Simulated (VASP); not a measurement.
Crystal: LaBi.

```
CELL_PARAMETERS angstrom
4.28758 0.00000 0.00000
0.00000 4.28758 0.00000
0.00000 0.00000 3.54003
ATOMIC_POSITIONS crystal
La 0.00000 0.00000 0.00000
Bi 0.50000 0.50000 0.50000
```

The cell was built by a generator and needn't be a form met in nature.

```yaml
Program: VASP 6.6.1
Task: relaxation of cell and atoms
Functional: PBEsol
Potentials_or_basis: VASP PAW PBE potentials, release 64 (La, Bi_d)
Cutoff: 600 eV
k_mesh: 10 × 10 × 10
Occupations: methfessel-paxton, width 0.1 eV
Spin: no spin polarisation
```

At the start: pressure -2.7 GPa; volume 32.54 Å³/atom.

Task: How do energy, volume and symmetry change on relaxing?

Result: Over 8 steps the energy falls by 14.9 meV/atom and the volume is 30.91 Å³/atom (-5.0 %); space group P4/mmm (No. 123, to 0.05 Å).

Step by step:
```tsv
step	energy change (eV)	largest force (eV/Å)	pressure (GPa)	volume (Å³)
1	0.0000	0.0000	-2.72	65.08
2	-0.0203	0.0000	1.77	60.02
3	-0.0298	0.0000	0.01	61.77
4	-0.0298	0.0000	0.02	61.70
5	-0.0299	0.0000	0.05	61.72
6	-0.0299	0.0000	0.05	61.72
7	-0.0299	0.0000	0.06	61.72
8	-0.0299	0.0000	-0.01	61.82
```

Final structure:
```yaml
crystal:
  lattice:
    - [4.22487, 0.00000, 0.00000]
    - [0.00000, 4.22487, 0.00000]
    - [0.00000, 0.00000, 3.46312]
  atoms:
    - { symbol: La, position: [0.00000, 0.00000, 0.00000] }
    - { symbol: Bi, position: [0.50000, 0.50000, 0.50000] }
```

Caveat: the PAW data sets were made with another functional, which shifts forces and pressure a little.

Run time: the PBEsol cell relaxation behind this (2 atoms in its input) took 9.2 min on one MPI rank of Intel Xeon Platinum 8259CL (Skylake/Cascade Lake). Command: `mpirun -np 1 vasp_std > vasp.out`. The host was shared with other jobs.
